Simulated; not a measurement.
The elements of this relaxed trial crystal are hidden behind letters.

```
lattice vectors (Å)
   4.4415    2.5643    2.6133
  -4.4415    2.5643    2.6133
   0.0000   -5.1286    2.6133
fractional positions
X 0.2155 0.5947 0.2155
X 0.2155 0.2155 0.5947
X 0.5947 0.2155 0.2155
X 0.7845 0.4053 0.7845
X 0.4053 0.7845 0.7845
X 0.7845 0.7845 0.4053
X 0.0000 0.0000 0.0000
Z 0.5000 0.5000 0.5000
```

All numbers below come from DFT PBE, scalar-relativistic, plane waves, PAW. Settings of the last relaxation (8-atom cell): 420 eV, 6×6×6 k points, Gaussian smearing of 0.10 eV, no spin polarisation.

```
Space group                              : R-3m (No. 166)
Conventional cell                        : a = 8.883 Å, c = 7.840 Å
Volume per atom                          : 22.32 Å³
Density                                  : 6.04 g/cm³
Energy over the elements                 : +0.06 eV/atom
Gap on the 6×6×6 mesh of the 8-atom cell : 0 eV (a metal)
```

Energies are uncorrected and count from the elements' standard states at the same level.

**Question.** X is a d-block element of period 5 and Z is a p-block element of period 2. Which elements are they?

**Answer.** X = Zr, Z = B, so the formula is Zr7B. Density times volume gives a mean mass of 6.04 × 22.32/1.6605 = 81.2 u per atom, and this set has 81.2 u. Around Zr on a site of symmetry m lie 1 B at 2.31 Å, 9 Zr at 3.01–3.37 Å and 4 Zr at 3.82 Å; around Zr on a site of symmetry -3m lie 12 Zr at 3.18–3.31 Å and 2 B at 3.92 Å; around B lie 6 Zr at 2.31 Å and 2 Zr at 3.92 Å. Other sets within the hints have nearly the same mass, so mass alone doesn't settle it; this one was computed.

A structure relaxed within its symmetry needn't be a true minimum. Another cell of the same search, in P-3m1, lies 115 meV/atom lower, so this cell isn't the stable form at this level.

Wall-clock times with 8 atoms in the input, where recorded: PBE single point, 27 s; PBE cell relaxation (3 runs), 72 s to 3.1 min each. They ran on one thread of Intel Xeon at 2.7 GHz. Launch command: `dft run input.yaml --threads 1 --pin off --max-ram 2560MiB --backend cpu --events-out ev --progress --plain --runs-dir out`. The times give a sense of scale, and aren't a controlled comparison. The hosts were shared with other jobs. The program was a development build.
